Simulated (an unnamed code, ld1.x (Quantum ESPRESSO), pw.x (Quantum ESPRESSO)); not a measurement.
## Pt: does the TM potential hold in the solid?

- Element: platinum
- Generator: ld1.x (Quantum ESPRESSO) 7.5
- Type: norm-conserving Troullier–Martins (Kleinman–Bylander form)
- Functional: PBE
- Relativity: scalar-relativistic
- Frozen core: [Xe] 4f14
- Valence charge: 10
- Reference configuration: 5d9 6s1 6p0
- Partial waves: 6p (bound, empty): rc 3.60 bohr; 5d (bound): rc 1.95 bohr; 6s (bound): rc 2.60 bohr
- Local potential: the s channel
- Core correction: none

Atomic tests: cutoffs needed: 40 Ry and 55 Ry (the cutoffs (Ry, on a coarse ladder) from which the occupation-weighted sum of valence levels, in a spherical-Bessel basis at the reference potential, stays within 10 and 1 mRy of its value at 400 Ry); ghost test: no extra level below or beside the all-electron valence levels (p, d, s, f tested) (spherical-Bessel basis up to 400 Ry, 20 bohr box); largest excitation error: -206 meV (all-electron minus pseudo) for 5d7 6s0 6p0, out of 7 test configurations.

Crystal test: diamond Pt in pw.x 7.5, no spin, 8³ k-points, Fermi–Dirac smearing 0.01 Ry, cutoffs 70/280 Ry. The reference is all-electron LAPW (unnamed code) with the same functional, mesh and smearing; V0 and B0 come from Birch–Murnaghan fits to the pressures at five volumes. Errors are pseudo minus all-electron; Δ is the rms difference of the E(V) curves that follow from these fits, minima aligned, over ±6 % about the mean V0. Mesh and smearing are coarse, so the numbers serve the comparison and aren't converged zero-temperature values; the lattice is a test structure that the element need not adopt.

```csv
V (Å³/atom),P all-electron (GPa),P pseudo (GPa)
22.974,6.61,12.91
23.578,3.04,8.68
24.183,-0.00,5.06
24.788,-2.58,1.97
25.392,-4.77,-0.67
```

All-electron: a0 = 5.784 Å (V0 = 24.18 Å³/atom), B0 = 111.9 GPa.

Pseudopotential: mean pressure error (GPa): +5.13; a0 (Å): 5.866; a0 error (%): +1.42; B0 error (%): -5.0; Δ (meV/atom): 25.1. The largest radius (3.60 bohr) exceeds half the bond length (2.37 bohr), so the spheres overlap, which is one possible source of error among others. This is a poor potential for the solid.

At the middle volume, how do free energy and pressure move when the wave cutoff is lowered (ecutrho kept at four times it)?

```json
{"cutoff (Ry)": "32", "shift of F (meV/atom)": "+1188.9", "shift of P (GPa)": "-45.42"}
{"cutoff (Ry)": "42", "shift of F (meV/atom)": "+51.6", "shift of P (GPa)": "-3.24"}
{"cutoff (Ry)": "56", "shift of F (meV/atom)": "+7.3", "shift of P (GPa)": "+0.08"}
```

Input at the middle volume:

```
&control
  calculation='scf', prefix='x', pseudo_dir='./', outdir='./tmp', tstress=.true., disk_io='none'
/
&system
  ibrav=0, nat=2, ntyp=1, ecutwfc=70, ecutrho=280, nbnd=18,
  occupations='smearing', smearing='fd', degauss=0.01
/
&electrons
  conv_thr=1e-09, mixing_beta=0.4, electron_maxstep=70
/
ATOMIC_SPECIES
Pt 1.0 Pt.UPF
CELL_PARAMETERS angstrom
  0.00000000 2.89181202 2.89181202
  2.89181202 0.00000000 2.89181202
  2.89181202 2.89181202 0.00000000
ATOMIC_POSITIONS crystal
Pt 0.0000 0.0000 0.0000
Pt 0.2500 0.2500 0.2500
K_POINTS automatic
8 8 8 0 0 0
```

```bash
pw.x < Pt.scf.in > Pt.scf.out
```

Lines of the output:

```
Message from routine setup:
     using ibrav=0 with symmetry is DISCOURAGED, use correct ibrav instead
     lattice parameter (alat)  =       7.7283  a.u.
     unit-cell volume          =     326.3899 (a.u.)^3
     number of electrons       =        20.00
     number of Kohn-Sham states=           18
     kinetic-energy cutoff     =      70.0000  Ry
     charge density cutoff     =     280.0000  Ry
     scf convergence threshold =      1.0E-09
     Exchange-correlation= PBE
     number of k points=    29  Fermi-Dirac smearing, width (Ry)=  0.0100
     iteration #  1     ecut=    70.00 Ry     beta= 0.40
     total energy              =    -105.25749730 Ry
     estimated scf accuracy    <       0.18144807 Ry
     iteration #  2     ecut=    70.00 Ry     beta= 0.40
     total energy              =    -105.28863646 Ry
     estimated scf accuracy    <       0.00446714 Ry
     iteration #  3     ecut=    70.00 Ry     beta= 0.40
     c_bands:  1 eigenvalues not converged
     total energy              =    -105.28862961 Ry
     estimated scf accuracy    <       0.00138418 Ry
     iteration #  4     ecut=    70.00 Ry     beta= 0.40
     total energy              =    -105.28870802 Ry
     estimated scf accuracy    <       0.00000844 Ry
     iteration #  5     ecut=    70.00 Ry     beta= 0.40
     total energy              =    -105.28871126 Ry
     estimated scf accuracy    <       0.00000503 Ry
     iteration #  6     ecut=    70.00 Ry     beta= 0.40
     total energy              =    -105.28871125 Ry
     estimated scf accuracy    <       0.00000272 Ry
     iteration #  7     ecut=    70.00 Ry     beta= 0.40
     total energy              =    -105.28871148 Ry
     estimated scf accuracy    <       0.00000008 Ry
     iteration #  8     ecut=    70.00 Ry     beta= 0.40
     total energy              =    -105.28871149 Ry
     estimated scf accuracy    <       0.00000001 Ry
     iteration #  9     ecut=    70.00 Ry     beta= 0.40
     the Fermi energy is     9.0915 ev
!    total energy              =    -105.28871149 Ry
     estimated scf accuracy    <          9.0E-11 Ry
     smearing contrib. (-TS)   =      -0.01940239 Ry
     The total energy is F=E-TS. E is the sum of the following terms:
     one-electron contribution =      -9.64825572 Ry
     hartree contribution      =      20.80865930 Ry
     xc contribution           =     -17.85585155 Ry
     ewald contribution        =     -98.57386113 Ry
     convergence has been achieved in   9 iterations
          total   stress  (Ry/bohr**3)                   (kbar)     P=       50.60
     Message from routine punch:
     Nothing written, as per user request (disk_io='none')
```

The run at the middle volume (29 k-points, 9 iterations) took about 32 s on one core of a shared host (Neoverse-V1, 32 threads, 247 GiB, load 11).
